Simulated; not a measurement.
Debugging a ranking of structure types by relaxed energy of Tc on several prototypes (the DFT code, driven from Python).

Run as a notebook:

In [1]:
```python
from dataclasses import dataclass
import csv
import warnings

import dft as az
import numpy as np
```

In [2]:
```python
@dataclass(frozen=True)
class Settings:
    xc: str = "pbesol"
    ecut: int = 650
    kspacing: float = 0.15
    smearing: str = "cold"
    width_ev: float = 0.1
```

In [3]:
```python
opts = Settings()
```

In [4]:
```python
def diamond(a_site, a):
    return az.Crystal.diamond(a_site, a=a)
```

In [5]:
```python
def hcp(A, a):
    return (
        az.Lattice.from_parameters(a, a, 1.633 * a, alpha=90, beta=90, gamma=120)
        .space_group(194)
        .atom(A, (1 / 3, 2 / 3, 0.25))
    )


def fcc(first, a):
    return (
        az.Lattice.fcc(a)
        .space_group(225)
        .atom(first, (0, 0, 0))
        .primitive()
    )


def sc(a_site, a):
    return (
        az.Lattice.cubic(a)
        .space_group(221)
        .atom(a_site, (0, 0, 0))
    )
```

In [6]:
```python
def bcc(A, a):
    return az.Crystal.bcc(A, a=a)
```

In [7]:
```python
def compute(name, crystal, relax=True):
    calc = (
        crystal.calculation()
        .functional(opts.xc)
        .basis(opts.ecut)
        .kpoints(spacing=opts.kspacing)
        .occupations(opts.smearing, width=opts.width_ev)
        .stress()
        .band_table()
    )
    if relax:
        calc = calc.relax(force_tolerance=0.01, max_steps=30, cell=True)
    return calc.run(threads=1, pin="off")
```

In [8]:
```python
def bulk_modulus(name, outcome, step=0.01):
    # B = -V dP/dV from the pressures of two uniformly scaled cells, atoms held at their fractions
    pressure = []
    for factor in (1 - step, 1.0, 1 + step):
        cell = az.Crystal(lattice=az.Lattice.of(outcome.lattice.cell_ang * factor ** (1 / 3)))
        for site in outcome.report["lattice"]["sites"]:
            cell = cell.atom(site["symbol"], site["position_frac"])
        pressure.append(np.trace(compute(name, cell, relax=False).report["stress_gpa"]) / 3)
    slope, bend = (pressure[0] - pressure[2]) / (2 * step), abs(pressure[0] + pressure[2] - 2 * pressure[1])
    # a jump of mesh or basis between the cells shows as a kink: no modulus then
    return float(slope) if bend < 12 * step**2 * abs(slope) + 0.15 and abs(pressure[1]) < 1.5 else float("nan")
```

In [9]:
```python
def pressure_gpa(outcome):
    return float(np.trace(outcome.report["stress_gpa"]) / 3)
```

In [10]:
```python
def volume_per_atom(outcome):
    return abs(np.linalg.det(outcome.lattice.cell_ang)) / len(outcome.lattice.sites)
```

In [11]:
```python
# starting lattice constants are rough guesses; the relaxation finds the rest
warnings.simplefilter("ignore", az.DeckWarning)
```

In [12]:
```python
phases = {}
phases["diamond"] = diamond("Tc", 5.3)
phases["hcp"] = hcp("Tc", 2.72)
phases["fcc"] = fcc("Tc", 3.85)
phases["sc"] = sc("Tc", 2.51)
phases["bcc"] = bcc("Tc", 3.06)

done = {}
for name, crystal in phases.items():
    try:
        done[name] = compute(name, crystal)
    except az.NonConvergedError as error:
        print(name, "did not converge:", str(error)[:120])
```

In [13]:
```python
energy = {name: o.report["energy_sigma0_ev"] for name, o in done.items()}
lowest = min(energy.values())
rows = [(name, len(o.lattice.sites), 1000 * (energy[name] - lowest), pressure_gpa(o), volume_per_atom(o), bulk_modulus(name, o)) for name, o in done.items()]
rows.sort(key=lambda row: row[2])
with open("prototypes.csv", "w", newline="") as handle:
    writer = csv.writer(handle)
    writer.writerow(["phase", "atoms", "dE (meV/atom)", "P (GPa)", "V (A^3/atom)", "B (GPa)"])
    writer.writerows([round(v, 4) if isinstance(v, float) else v for v in row] for row in rows)
print(open("prototypes.csv").read())
print("order:", " < ".join(row[0] for row in rows))
```
```text
phase,atoms,dE (meV/atom),P (GPa),V (A^3/atom),B (GPa)
hcp,2,0.0,0.0326,13.9954,327.4126
diamond,2,3239.4324,-0.0131,20.5249,165.6823
fcc,1,5337763.1562,0.0043,14.0716,326.445
bcc,1,5337951.8801,0.0001,14.1669,321.8643
sc,1,5338802.2645,-0.0184,15.6901,245.4617

order: hcp < diamond < fcc < bcc < sc
```

The session ran to its end, but the result can't be trusted. Why?

The fault: energies of cells with unlike numbers of atoms are compared without dividing by the count. The change:

```diff
--- before
+++ after
@@
 # %%
-energy = {name: o.report["energy_sigma0_ev"] for name, o in done.items()}
+energy = {name: o.report["energy_sigma0_ev"] / len(o.lattice.sites) for name, o in done.items()}
 lowest = min(energy.values())
```

The cells in order, each with its output:

(earlier cells as before)

In [13]:
```python
energy = {name: o.report["energy_sigma0_ev"] / len(o.lattice.sites) for name, o in done.items()}
lowest = min(energy.values())
rows = [(name, len(o.lattice.sites), 1000 * (energy[name] - lowest), pressure_gpa(o), volume_per_atom(o), bulk_modulus(name, o)) for name, o in done.items()]
rows.sort(key=lambda row: row[2])
with open("prototypes.csv", "w", newline="") as handle:
    writer = csv.writer(handle)
    writer.writerow(["phase", "atoms", "dE (meV/atom)", "P (GPa)", "V (A^3/atom)", "B (GPa)"])
    writer.writerows([round(v, 4) if isinstance(v, float) else v for v in row] for row in rows)
print(open("prototypes.csv").read())
print("order:", " < ".join(row[0] for row in rows))
```
```text
phase,atoms,dE (meV/atom),P (GPa),V (A^3/atom),B (GPa)
hcp,2,0.0,0.0326,13.9954,327.4126
fcc,1,75.166,0.0043,14.0716,326.445
bcc,1,263.8899,0.0001,14.1669,321.8643
sc,1,1114.2743,-0.0184,15.6901,245.4617
diamond,2,1619.7162,-0.0131,20.5249,165.6823

order: hcp < fcc < bcc < sc < diamond
```

What to keep in mind:
- No spin polarisation was allowed.
- Pressure is positive in compression.
- The cells are built on prototypes, so most aren't the phase found in nature. Rows bear the name of their start, and a relaxation keeps or raises the symmetry. Differences under 10 to 15 meV an atom lie within the error of mesh and functional.
- Run time: 3.3 min on 1 thread of Intel(R) Xeon(R) Platinum 8375C CPU @ 2.90GHz (Ice Lake), with other jobs on the host, peak memory 0.61 GiB.
